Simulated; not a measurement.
An input:

```yaml
crystal:
  lattice:
    - [-1.7855941814, 2.1727305579, 1.5918113791]
    - [2.1727305579, -1.7855941814, 1.5918113791]
    - [3.6071645008, 3.6071645008, -0.8827703965]
  atoms:
    - { symbol: Zr, position: [0.0415916982, 0.9584083018, 0.0] }
    - { symbol: Zr, position: [0.7084083018, 0.2915916982, 0.5] }
hamiltonian:
  xc: pbe
  pseudopotentials:
    kind: paw_fr
    paw:
      Zr: "pseudopotentials/Zr.paw"
basis:
  ecutwfc: 420
  fft_grid_basis: typed
kpoints:
  mp_grid: { grid: [11, 11, 6], shift: [0, 0, 0] }
magnetization:
  noncollinear: true
  spin_orbit: true
scf:
  occupations: { method: fermi_dirac, width: 0.1 }
output:
  write_density: true
  write_potential: true
  elf: true
  volumetric_format: npy
```

and its output:

```
Engine: dft, x86_64-unknown-linux-gnu
Pseudopotentials: kind: paw_fr
Pseudopotential: Zr, paw_fr, valence charge 12, recommended cutoff 420 eV (normal) 
Functional definition: PBE
  parameter kappa = 0.804
  parameter beta = 0.06672455060314922
  exchange = pbe_x(kappa = kappa, mu = beta*pi^2/3)
  correlation = pbe_c(beta = beta)
non-collinear run that drives no moment, with spin-orbit: no starting moment large enough to seed its density (crystal.atoms[].spin), no starting occupations that ask for one, no magnetisation constraint and no magnetic field, so the semilocal B_xc is pinned to zero
Crystal: 2 atoms, lattice volume = 46.810 Å³
Basis set: ecut = 420 eV, 941 PW (Γ)
Bands: 32, of which v1, the nominal top of the filled ones, is band 24 counted from 1 (23 counted from 0)
Symmetry: 4 space group operations + 4 with time reversal
Magnetic group: BNS 15.86 (UNI 93), of the structure as read, at distance tolerance 3.6e-5 Å
k-points: 204 of 726
Projection manifold: j_resolved (fully-relativistic pseudo-atomic orbitals)
Non-local potential: Zr, projectors of the file, l = 0: 3, l = 1: 4, l = 2: 4, l = 3: 4
PAW form: soft (Blöchl's): semilocal exchange-correlation on the pseudo side does not see the compensation charge
PAW one-centre angular grid: Zr, 590 points (default); XC on 64 Gauss nodes
Initial density: superposition of atomic densities (chi_scale 0.1, normalization cell)
Initial wavefunctions: pseudopotential atomic-orbital guess
Functional: x = pbe(κ = 0.804, μ = 0.2195149727645171), c = pbe(β = 0.06672455060314922)
SCF iter   1: F=—  HF=-8369.592365 eV  |F-HF|=—  |Δ(HF+E_count)|=         —  Δρ=2.91e-2  dr2=5.15e-1  dr2_m=0.00e0 (ungated)  ethr=3.10e-3  |M|=0.00e0 ∫|m|=0.00e0 μB  |m|>n=0.0e0 m-floor=0.0e0 τ_xc=0.0e0  β_m=0.30  ⟨swp⟩=5.0  Hψ=15549  notcnv=0
spin=Noncollinear: Kerker preconditioning applied to the charge; magnetization (m_x, m_y, m_z) channels mix plain (no charge-response kernel on spin).
SCF iter   2: F=—  HF=-8369.511669 eV  |F-HF|=—  |Δ(HF+E_count)|=   8.07e-2  Δρ=2.24e-2  dr2=3.04e-1  dr2_m=0.00e0 (ungated)  ethr=2.15e-3  |M|=0.00e0 ∫|m|=0.00e0 μB  |m|>n=0.0e0 m-floor=0.0e0 τ_xc=0.0e0  β_m=0.65  ⟨swp⟩=2.0  Hψ=4520  notcnv=0
SCF iter   3: F=—  HF=-8369.412081 eV  |F-HF|=—  |Δ(HF+E_count)|=   9.96e-2  Δρ=3.05e-3  dr2=2.97e-3  dr2_m=0.00e0 (ungated)  ethr=1.27e-3  |M|=0.00e0 ∫|m|=0.00e0 μB  |m|>n=0.0e0 m-floor=0.0e0 τ_xc=0.0e0  β_m=0.82  ⟨swp⟩=2.6  Hψ=5889  notcnv=0
SCF iter   4: F=—  HF=-8369.411852 eV  |F-HF|=—  |Δ(HF+E_count)|=   2.29e-4  Δρ=9.70e-4  dr2=4.98e-4  dr2_m=0.00e0 (ungated)  ethr=1.24e-5  |M|=0.00e0 ∫|m|=0.00e0 μB  |m|>n=0.0e0 m-floor=0.0e0 τ_xc=0.0e0  β_m=0.91  ⟨swp⟩=2.0  Hψ=5725  notcnv=0
SCF iter   5: F=—  HF=-8369.411753 eV  |F-HF|=—  |Δ(HF+E_count)|=   9.88e-5  Δρ=8.79e-5  dr2=3.48e-6  dr2_m=0.00e0 (ungated)  ethr=2.07e-6  |M|=0.00e0 ∫|m|=0.00e0 μB  |m|>n=0.0e0 m-floor=0.0e0 τ_xc=0.0e0  β_m=0.96  ⟨swp⟩=2.5  Hψ=4773  notcnv=0
SCF iter   6: F=—  HF=-8369.411753 eV  |F-HF|=—  |Δ(HF+E_count)|=   1.36e-7  Δρ=1.57e-5  dr2=9.72e-8  dr2_m=0.00e0 (ungated)  ethr=4.17e-10  |M|=0.00e0 ∫|m|=0.00e0 μB  |m|>n=0.0e0 m-floor=0.0e0 τ_xc=0.0e0  β_m=0.98  ⟨swp⟩=2.0  Hψ=9706  notcnv=0
SCF iter   7: F=-8369.411753 eV  HF=-8369.411753 eV  |F-HF|=2.29e-10  |Δ(HF+E_count)|=   4.21e-9  Δρ=2.57e-6  dr2=2.85e-9  dr2_m=0.00e0 (ungated)  ethr=4.05e-10  |M|=0.00e0 ∫|m|=0.00e0 μB  |m|>n=0.0e0 m-floor=0.0e0 τ_xc=0.0e0  ⟨swp⟩=1.0  Hψ=7881  notcnv=0
SCF 1 converged in 7 iterations: F = -8369.411753 eV  dr2 = 2.85e-9
SCF converged after 7 iterations
Magnetization: |M| = 0.0000 μB,  M = (+0.0000, +0.0000, +0.0000) μB
Absolute magnetization: 0.0000 μB (∫|m|)
  site 0: m = (+0.0000, +0.0000, +0.0000) μB, |m| = 0.0000 μB  (R = 1.32 Å)
  site 1: m = (+0.0000, +0.0000, +0.0000) μB, |m| = 0.0000 μB  (R = 1.32 Å)
Free energy (F): -8369.411753 eV
Harris-Foulkes:  -8369.411753 eV  (|F-HF|=2.29e-10)
Internal energy: -8369.341154 eV  (E = F + TS)
E sigma→0 (E₀):  -8369.376453 eV
Entropy (-TS):   -0.070599 eV (-35.300 meV/atom)
Fermi energy:    13.892083 eV
--- Per-component energies (eV) ---
  E_band       = -196.002105
  E_kinetic    = 664.773492
  E_local      = -1258.795874  (includes V_loc(G=0)·N_el)
  E_nonlocal   = 161.152427
  E_hartree    = 389.637241
  E_xc         = -322.697307
  E_vxc        = -381.033751  (∫ρ·V_xc dr)
  E_paw        = -5909.894215  (= ΣΔE_a)
  E_vpaw       = -161.371837  (= ΣTr[D̂ρ^β])
  E_aug_tail   = 0.000049  (compensation charges beyond the density's cutoff)
  E_ewald      = -2093.516966
  E_smearing   = -0.070599  (= −TS)
  E_closure    = 0.000000  (closes the sum)
  Σ components = -8369.411753   (vs F -8369.411753, Δ=0.00e0)
--- Band table (eV; the first three rows and the last of 204) ---
  k-point 0: bands = ["-34.8952", "-34.8952", "-34.7470", "-34.7470", "-14.1402", "-14.1402", "-13.6729", "-13.6729", "-12.4981", "-12.4981", "-11.9948", "-11.9948", "-11.8567", "-11.8567", "-11.8526", "-11.8526", "8.2823", "8.2823", "10.9031", "10.9031", "14.7430", "14.7430", "14.8432", "14.8432", "14.8809", "14.8809", "15.0212", "15.0212", "15.4090", "15.4090", "15.5231", "15.5231"]
  k-point 1: bands = ["-34.8854", "-34.8854", "-34.7570", "-34.7570", "-14.1042", "-14.1042", "-13.6994", "-13.6994", "-12.4639", "-12.4639", "-11.9854", "-11.9854", "-11.9090", "-11.9090", "-11.8623", "-11.8623", "8.5096", "8.5096", "10.8758", "10.8758", "14.6303", "14.6303", "14.6494", "14.6494", "14.6990", "14.6990", "14.7457", "14.7457", "15.2549", "15.2549", "15.3571", "15.3571"]
  k-point 2: bands = ["-34.8586", "-34.8586", "-34.7845", "-34.7845", "-14.0091", "-14.0091", "-13.7753", "-13.7753", "-12.3645", "-12.3645", "-12.0449", "-12.0449", "-11.9596", "-11.9596", "-11.8885", "-11.8885", "9.1356", "9.1356", "10.6356", "10.6356", "14.0268", "14.0268", "14.2974", "14.2974", "14.5728", "14.5728", "14.6500", "14.6500", "14.9362", "14.9362", "15.0220", "15.0220"]
  k-point 203: bands = ["-34.7386", "-34.7386", "-34.7386", "-34.7386", "-14.1267", "-14.1267", "-14.1267", "-14.1267", "-12.5036", "-12.5036", "-12.5036", "-12.5036", "-12.1010", "-12.1010", "-12.1010", "-12.1010", "11.0847", "11.0847", "11.0847", "11.0847", "12.8787", "12.8787", "12.8787", "12.8787", "15.4391", "15.4391", "15.4392", "15.4392", "16.1491", "16.1491", "16.1491", "16.1491"]
```

Launched by

```sh
dft run input.yaml --threads 1 --pin off --max-ram 3584MiB --backend cpu --events-out ev --progress --plain --runs-dir out
```

On 1 thread of Intel(R) Xeon(R) Platinum 8259CL CPU @ 2.50GHz (Skylake/Cascade Lake) (shared host) this took about 93 s of wall time and 89 s of CPU time.
